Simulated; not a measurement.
BaS (CsCl type), relaxed with r2SCAN, was run under altered settings. All numbers are computed, without spin polarisation but where a row says otherwise.

```xyz
2
Lattice="3.8338 0.0000 0.0000 0.0000 3.8338 0.0000 0.0000 0.0000 3.8338" Properties=species:S:1:pos:R:3 pbc="T T T"
Ba    0.0000    0.0000    0.0000
S     1.9169    1.9169    1.9169
```

The base run's other keys:
```yaml
kpoints:
  mp_grid: { grid: [4, 4, 4] }
hamiltonian:
  xc: hse06
scf:
  occupations: { method: fixed }
  n_extra_bands: 4
```

It takes 12 iterations with 1141 plane waves at 420 eV and 10 k points, and leaves a mean stress of -0.35 GPa. The gap over this mesh is 2.453 eV.

Outcomes, with energy and stress as changes against the base:
```
                                  setting        outcome  ΔF (meV/atom)  Δ mean stress (GPa)  gap on the mesh (eV)  iterations
PBE hybrid, exx coeff 0.05, omega 0.3 1/Å      converged              –                 +0.6                 1.687           9
PBE hybrid, exx coeff 0.05, omega 0.1 1/Å      converged              –                 +0.5                 1.790          10
 PBE hybrid, exx coeff 0.2, omega 0.5 1/Å      converged              –                 +0.3                 1.870          12
    PBE hybrid, exx coeff 0.2, unscreened      converged              –                 +0.1                 2.826          12
                  scf.n_extra_bands: 5000        refused              –                    –                     –           –
     scf.occupations: methfessel_paxton 4  not converged              –                    –                     –          22
```
A dash marks a value that wasn't obtained or can't be compared. Stress is positive in compression.

- PBE hybrid, exx coeff 0.05, omega 0.3 1/Å. That is 5 % exact exchange, screened with ω = 0.3 1/Å, against HSE06's 25 % screened at 0.208 1/Å. The mean stress moves by +0.6 GPa and the gap on the mesh by -0.767 eV (to 1.687). Totals of different functionals aren't comparable.
- PBE hybrid, exx coeff 0.05, omega 0.1 1/Å. That is 5 % exact exchange, screened with ω = 0.1 1/Å, against HSE06's 25 % screened at 0.208 1/Å. The mean stress moves by +0.5 GPa and the gap on the mesh by -0.664 eV (to 1.790). Totals of different functionals aren't comparable. The program warns that on this mesh the truncation of the exchange isn't bounded, so part of the change can be an error of the mesh.
- PBE hybrid, exx coeff 0.2, omega 0.5 1/Å. That is 20 % exact exchange, screened with ω = 0.5 1/Å, against HSE06's 25 % screened at 0.208 1/Å. The mean stress moves by +0.3 GPa and the gap on the mesh by -0.584 eV (to 1.870). Totals of different functionals aren't comparable.
- PBE hybrid, exx coeff 0.2, unscreened. That is 20 % exact exchange, at all ranges, against HSE06's 25 % screened at 0.208 1/Å. The mean stress moves by +0.1 GPa and the gap on the mesh by +0.373 eV (to 2.826). Totals of different functionals aren't comparable.
- scf.n_extra_bands: 5000. The program doesn't start. Error: inconsistent input (scf.n_extra_bands, basis.ecutwfc, kpoints): n_bands = 5008 exceeds the smallest per-k basis n_pw = 1084 (k-point 8, counted from 0 among those solved) — raise basis.ecutwfc or lower scf.n_extra_bands
- scf.occupations: methfessel_paxton 4. The iterations end on a state that fails one of the program's checks, so there is no result. Error: refused after 3 iterations: little_group_invariance = 5.50e-2 (threshold 2.00e-3); the state that met every other criterion of the hybrid outer loop has lost the crystal's symmetry and is not regaining it fast enough for `scf.exx.max_outer_iter` (outer cycles, not inner-SCF steps) […]

The runs are scalar-relativistic, without spin-orbit coupling.

The stress of a hybrid is loosely converged in these runs.

The meshes of the hybrids are coarse, so their gaps aren't converged to the digits shown.

Time and hardware: 6 of the runs behind this (inputs of 2 atoms; 1 unconverged or failed) lasted 17 to 23 s of wall time each (median 18 s), on 4 threads (processor not recorded). For example: HSE06 single point, 23 s. Launch command: `dft run input.yaml --threads 4 --pin off --max-ram 3686MiB --backend cpu --events-out ev --progress --plain --runs-dir out`. The program was a development build.
